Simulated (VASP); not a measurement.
A run of VASP 6.6.1 is set up as follows.

File POSCAR:

```
BeSe
1.0
    3.8746253628      0.0000000000      0.0000000000
   -1.9373126814      3.3555239943      0.0000000000
    0.0000000000      0.0000000000      6.6614893557
Be Se
2 2
Direct
    0.3333333333      0.6666666667      0.2500000000
    0.6666666667      0.3333333333      0.7500000000
    0.6666666667      0.3333333333      0.2500000000
    0.3333333333      0.6666666667      0.7500000000
```

Contents of INCAR.step1:

```
SYSTEM = BeSe
PREC     = Accurate       ! precision mode
ENCUT    = 520            ! plane-wave cutoff, eV
ISMEAR   = 0              ! smearing method
SIGMA    = 0.01           ! smearing width, eV
LREAL    = .False.        ! projectors in reciprocal space
LASPH    = .True.         ! aspherical terms in the spheres
NELM     = 100            ! most SCF steps
NBANDS   = 16             ! bands
GGA      = PE             ! functional
ALGO     = Normal         ! electronic algorithm
EDIFF    = 1E-4           ! SCF threshold, eV
LWAVE    = .True.         ! write WAVECAR
LCHARG   = .False.        ! write CHGCAR
```

Contents of INCAR.step2:

```
SYSTEM = BeSe
PREC     = Accurate       ! precision mode
ENCUT    = 520            ! plane-wave cutoff, eV
EDIFF    = 1E-6           ! SCF threshold, eV
ISMEAR   = 0              ! smearing method
SIGMA    = 0.01           ! smearing width, eV
LREAL    = .False.        ! projectors in reciprocal space
LASPH    = .True.         ! aspherical terms in the spheres
NELM     = 100            ! most SCF steps
ALGO     = Normal         ! electronic algorithm
ISIF     = 2              ! what is computed and relaxed
LWAVE    = .False.        ! write WAVECAR
LCHARG   = .False.        ! write CHGCAR
METAGGA  = R2SCAN         ! meta-GGA
LMIXTAU  = .True.       
NBANDS   = 16             ! bands
ISTART   = 1
```

The input KPOINTS:

```
Automatic mesh
0
Gamma
  12 12 4
  0 0 0
```

Potentials or basis: VASP PAW PBE potentials, release 64 (Be, Se).

Command:

```console
$ cat potpaw_PBE.64/Be/POTCAR potpaw_PBE.64/Se/POTCAR > POTCAR
$ cp INCAR.step1 INCAR
$ mpirun -np 1 vasp_std > vasp.out
$ cp INCAR.step2 INCAR
$ mpirun -np 1 vasp_std > vasp.out
```

Q: Estimate the band gap on the k mesh.

A: 3.34 eV, indirect (least direct gap 3.37 eV).

Q: Predict the pressure.

A: -6.9 GPa.

Stress tensor (GPa, compression positive):
```
-10.29   0.00   0.00
  0.00 -10.29   0.00
  0.00   0.00  -0.07
```

Caveat: the PAW data sets were made with another functional, which shifts forces and pressure a little. A k mesh can miss the band edges.

The r2SCAN single point behind this (4 atoms in its input) took 2.3 min of wall time on one MPI rank of Intel Xeon 6975P-C (Granite Rapids). The host was shared, so the time is rough.
